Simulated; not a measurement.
**Convex hull of Be–Te**

Level of theory: DFT PBE, scalar-relativistic, plane waves, PAW. All cells share a 420 eV cutoff and Γ-centred k meshes spaced at most about 0.3 Å⁻¹ (about 0.25 or finer for metals, 2π included). No spin polarisation.

The zero of energy is the elements' standard structures at the same level; no fitted shifts are applied.

All energies are static (0 K, no zero-point motion). Weakly bound directions are ill-defined at this level, which has no dispersion term (Be3Te2 Cm, Be3Te4 Pmm2, BeTe2 Ibam, BeTe3 P-6m2, BeTe4 R3m). These runs have no spin–orbit coupling, which can matter for Te. Kohn–Sham gaps at this level usually fall short of measured ones. The missing spin–orbit coupling can work the other way here. The reference form of Te is held partly by dispersion forces, which this level lacks.

Database cells and invented structures were relaxed alike (other known phases may be missing); the table has the lowest at each composition.

```
 phase  lowest structure                                                                 reached from  V (Å³/atom)  ΔE_f (eV/atom)  above hull (eV/atom)  gap on mesh (eV)
 Be7Te     P-3 (No. 147)                                          a cell proposed by chemical analogy         11.6           0.063                 0.154              0.00
 Be4Te   Im-3m (No. 229)                                                                  random cell         17.2           1.352                 1.497              0.00
 Be2Te     R3m (No. 160)                                                    3R molybdenite type (R3m)         16.8           0.554                 0.795              0.00
Be3Te2        Cm (No. 8)  4-connected net, two elements spread over the vertices, changed on relaxing         24.0           0.000                 0.288              0.73
  BeTe   F-43m (No. 216)                                                   a cell as deposited in COD         22.7          -0.361                 0.000              2.03
Be3Te4     Pmm2 (No. 25)                           a relaxed cell, shaken at random and relaxed again         26.6          -0.205                 0.104              0.00
 BeTe2     Ibam (No. 72)                                          a cell proposed by chemical analogy         26.1          -0.126                 0.114              0.23
 BeTe3   P-6m2 (No. 187)                                                           HgAu3 type (P-6m2)         25.4           0.186                 0.366              0.00
 BeTe4     R3m (No. 160)                                          a cell proposed by chemical analogy         30.6          -0.009                 0.135              0.36
```

On the hull of the phases computed: BeTe.

Be3Te4 in this cell would release 104 meV/atom by parting into 14.3 % Te + 85.7 % BeTe (shares of atoms). BeTe2 in this cell would release 114 meV/atom by parting into 33.3 % Te + 66.7 % BeTe (shares of atoms). BeTe4 in this cell would release 135 meV/atom by parting into 60.0 % Te + 40.0 % BeTe (shares of atoms). Some candidate types were left out of the draw beforehand, so a known form may be missing.
